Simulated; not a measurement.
**LaSi₂ in the ThSi2-type structure**

The computed numbers are results of PBE, scalar-relativistic (no spin polarisation) in a plane-wave PAW code at 420 eV, 10×10×10 k-mesh, Gaussian smearing of 0.05 eV. The datasets are the program's generated set soft_2.

```xyz
6
Lattice="-2.1656 2.1656 6.9553 2.1656 -2.1656 6.9553 2.1656 2.1656 -6.9553" Properties=species:S:1:pos:R:3 pbc="T T T"
La    0.0000    0.0000    0.0000
La    0.0000    2.1656    3.4777
Si    0.0000    0.0000    5.7750
Si    2.1656    0.0000    2.2973
Si    2.1656    0.0000    4.6580
Si    0.0000    0.0000    8.1357
```

The compound is reported in the structure type of the start.

Question: Which orbitals carry the states at the Fermi level, and how many states are there?

Answer: Within 0.1 eV of it: La 5d 35 %, Si 3p 34 %, Si 3s 16 % (shares among the projected shells). The density of states at the Fermi level is about 3.3 states/eV per cell, averaged over 0.3 eV.

Density of states (tetrahedra, averaged over 0.5 eV; states/eV per cell of 6 atoms; energy in eV from the Fermi level; projections on Löwdin-orthogonalised atomic orbitals, summed over sites):

| E | total | La 4f | Si 3p | La 5d | Si 3s | La 6s |
| --- | --- | --- | --- | --- | --- | --- |
| -5.60 | 1.7 | 0.0 | 0.9 | 0.1 | 0.5 | 0.0 |
| -5.10 | 0.5 | 0.0 | 0.3 | 0.1 | 0.1 | 0.0 |
| -4.60 | 0.9 | 0.0 | 0.6 | 0.1 | 0.1 | 0.0 |
| -4.10 | 4.6 | 0.0 | 3.6 | 0.5 | 0.1 | 0.1 |
| -3.60 | 2.4 | 0.0 | 1.9 | 0.3 | 0.1 | 0.1 |
| -3.10 | 2.9 | 0.0 | 1.9 | 0.5 | 0.1 | 0.2 |
| -2.60 | 2.0 | 0.0 | 1.4 | 0.4 | 0.0 | 0.1 |
| -2.10 | 6.2 | 0.1 | 3.6 | 2.0 | 0.1 | 0.1 |
| -1.60 | 3.6 | 0.1 | 1.7 | 1.6 | 0.1 | 0.0 |
| -1.10 | 1.6 | 0.1 | 0.6 | 0.6 | 0.2 | 0.0 |
| -0.60 | 2.0 | 0.2 | 0.7 | 0.8 | 0.3 | 0.0 |
| -0.10 | 3.1 | 0.4 | 1.0 | 1.1 | 0.5 | 0.0 |
| 0.40 | 3.2 | 0.6 | 0.9 | 1.1 | 0.4 | 0.0 |
| 0.90 | 5.0 | 1.5 | 1.1 | 1.5 | 0.4 | 0.1 |
| 1.40 | 6.2 | 3.0 | 0.8 | 1.6 | 0.2 | 0.1 |
| 1.90 | 15.5 | 12.7 | 0.6 | 1.4 | 0.2 | 0.1 |
| 2.40 | 30.2 | 27.5 | 0.4 | 1.6 | 0.5 | 0.1 |
| 2.90 | 12.2 | 6.3 | 1.3 | 3.3 | 0.6 | 0.2 |

Spin–orbit coupling, which matters for such heavy elements, is left out.

The PBE single point behind this (6 atoms in its input) took 42 s on 4 threads of Intel Xeon Platinum 8488C (Sapphire Rapids), with a peak memory of 1.2 GiB. The command was `dft run input.yaml --threads 4 --pin off --max-ram 8192MiB --backend cpu --events-out ev --progress --plain --runs-dir out`. The host was shared with other jobs. The program was a development build.
